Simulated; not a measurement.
**LaN in the CsCl-type structure**

Method: PBEsol, scalar-relativistic; no spin polarisation; PAW, 420 eV, Γ-centred 10×10×10 mesh, 0.05 eV Gaussian smearing; PAW files: the program's generated set soft_2.

```cif
data_structure
_symmetry_space_group_name_H-M 'P 1'
_symmetry_Int_Tables_number 1
_cell_length_a 3.1226
_cell_length_b 3.1226
_cell_length_c 3.1226
_cell_angle_alpha 90.000
_cell_angle_beta 90.000
_cell_angle_gamma 90.000
_cell_volume 30.45
loop_
_atom_site_label
_atom_site_type_symbol
_atom_site_fract_x
_atom_site_fract_y
_atom_site_fract_z
_atom_site_occupancy
La1 La 0.00000 0.00000 0.00000 1
N1 N 0.50000 0.50000 0.50000 1
```

This is a trial structure; measured cells of the compound in the Crystallography Open Database are in space group Fm-3m (rock salt).

Path: Γ–X–M–Γ–R–X | R–M, with Γ = (0.000, 0.000, 0.000), X = (0.000, 0.500, 0.000), M = (0.500, 0.500, 0.000), R = (0.500, 0.500, 0.500) in reciprocal vectors of the calculation's cell.

Problem. Is it a metal or an insulator, and if it has a gap, where are the band edges on this path?

Solution. A metal: bands cross the Fermi level.

Bands as a text map, energy in eV from the Fermi level (dashes), each leg drawn with the same width:
```
  2.79 |     *   *       *                *          
  2.57 |      ***                       *  *         
  2.36 |    *                   *                 *  
  2.14 |           **   * *                          
  1.93 |             * * *                           
  1.71 |          *   *                  *         **
  1.50 |   *                                         
  1.29 |                                             
  1.07 |         *        **   *                     
  0.86 |                                  *          
  0.64 |  *     *                                    
  0.43 |      **            * *            *         
  0.21 |**   *             ***                       
  0.00 |--*-*---------------*------------------------
 -0.21 |   *         ***   *            **          *
 -0.43 |  * *       *   ***** *                    * 
 -0.64 |**         *     *  ** *                     
 -0.86 |  *  *   **    **        *        *          
 -1.07 |      ***   ***        **          *      ***
 -1.29 |         ***   *   *           *  *          
 -1.50 |   *        *           *                 *  
 -1.71 |                                             
 -1.93 |           *    *                        *   
 -2.14 |                  *       *     **       *   
 -2.36 |    *     *      *               *           
 -2.57 |                         *     *             
 -2.79 |     *   *                    * *       *    
 -3.00 |                                  *     *    
        Γ      X      M      Γ      R      XR       M
```

Formal charges La³⁺, N³⁻ balance and leave closed shells on every ion, yet the run finds no gap: the anions' valence bands overlap the cations' empty bands by 0.4 eV on the mesh. Semilocal functionals make gaps too small, by up to about 1 eV in such compounds, so the real crystal may have a narrow gap or be a semimetal.

For elements this heavy, spin–orbit coupling would shift levels and gaps; it isn't included here. A displaced or strained copy of the relaxed cell lay 19.2 meV/atom lower, so the structure isn't a true minimum at this level.

Of two timed runs behind this (PBEsol single point; inputs of 2 atoms), the shorter needed 2.4 s of wall time and the longer 2.5 s, on 4 threads (processor not recorded). The program was a development build.
